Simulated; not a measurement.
**What a trial cell of YCl relaxes into**

Level of theory: DFT PBE, scalar-relativistic, plane waves, PAW. Cutoff 420 eV, Γ-centred k mesh, Gaussian smearing, no spin polarisation in the final step.

The start puts YCl on the zinc blende structure type (F-43m, No. 216), with Y in place of Zn, Cl in place of S, at a guessed volume.

```yaml
crystal:
  lattice:
    - [0.00000, 3.09299, 3.09299]
    - [3.09299, 0.00000, 3.09299]
    - [3.09299, 3.09299, 0.00000]
  atoms:
    - { symbol: Y, position: [0.00000, 0.00000, 0.00000] }
    - { symbol: Cl, position: [0.75000, 0.75000, 0.75000] }
```

Cell and atoms relax at zero pressure; the relaxation can't lower the symmetry of the start.

Formation energies are uncorrected and refer to the elements' standard structures at the same level (Cl₂ as a molecule).

**Question.** Which crystal results?

**Answer.** It keeps F-43m (No. 216). The result has the zinc blende structure. Conventional cell: a = 6.222 Å. Around Y lie 4 Cl at 2.69 Å; Cl is coordinated by 4 Y at 2.69 Å.

```
Y Cl
1.0
     0.00000    3.11092    3.11092
     3.11092    0.00000    3.11092
     3.11092    3.11092    0.00000
Y Cl
1 1
Direct
  0.00000 0.00000 0.00000
  0.25000 0.25000 0.25000
```

**Question.** What are its volume, energy, density and gap?

**Answer.** The volume per atom is 30.11 Å³. The density is 3.43 g/cm³, the energy over the elements is -0.96 eV/atom and the gap on the 16×16×16 mesh is 0 eV (a metal).

The final run used a 16×16×16 mesh on its 2-atom cell and 0.10 eV smearing. The k mesh leaves about 4 meV/atom of noise in metals. A structure relaxed within its symmetry needn't be a true minimum.

Cost: 2 runs of about 0.84 core-minutes in all, on Arm Neoverse V1 (shared hosts).